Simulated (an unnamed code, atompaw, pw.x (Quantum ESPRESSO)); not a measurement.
What a changed setting does to a pw.x run (fcc Hf)

Potential: PAW, atompaw 4.2.0.5, PBE; core [Kr] 4d10 4f14, reference 5s2 5p6 5d2 6s2 6p0; waves: 5s (bound): rc 2.00 bohr; 6s (bound): rc 2.20 bohr; 5p (bound): rc 1.80 bohr; 6p (bound, empty): rc 3.00 bohr; 5d (bound): rc 3.00 bohr; 5d channel at 4.35 Ry: rc 3.00 bohr; local part: troulliermartins scheme with l = 3 at 0 Ry, radius 2.75 bohr; core correction: smooth core density matched at 2.85 bohr; augmentation: besselshape compensation charge, radius 2.20 bohr; PAW radius 3.00 bohr; waves and projectors: custom rrkj gramschmidtortho.

The reference run (k-mesh 13³, cutoffs 55/550 Ry, Fermi–Dirac 0.01 Ry, mixing_beta 0.4, conv_thr 1e-9, no spin) gives 1.05 GPa at 22.681 Å³/atom, where all-electron LAPW gives -0.23 GPa. This run, with its own iteration cap, changes nbnd to 5, a wrong or extreme entry chosen on purpose.

```
&control
  calculation='scf', prefix='x', pseudo_dir='./', outdir='./tmp', tstress=.true., disk_io='none'
/
&system
  ibrav=0, nat=1, ntyp=1, ecutwfc=55, ecutrho=550, nbnd=5,
  occupations='smearing', smearing='fd', degauss=0.01
/
&electrons
  conv_thr=1e-09, mixing_beta=0.4, electron_maxstep=70
/
ATOMIC_SPECIES
Hf 1.0 Hf.UPF
CELL_PARAMETERS angstrom
  0.00000000 2.24669474 2.24669474
  2.24669474 0.00000000 2.24669474
  2.24669474 2.24669474 0.00000000
ATOMIC_POSITIONS crystal
Hf 0.0000 0.0000 0.0000
K_POINTS automatic
13 13 13 0 0 0
```

```bash
pw.x < Hf.scf.in > Hf.scf.out
```

Question: How does the run end?

Answer: It stops with "setup: too few bands". There must be at least as many bands as half the electrons, and more with smearing.

```
Error in routine setup (1):
     too few bands
```

The run took about 0.9 s on one core of a shared host (AMD EPYC 7R43 64-Core Processor, 256 threads, 1004 GiB, load 118).

Quantum ESPRESSO was version 7.5.
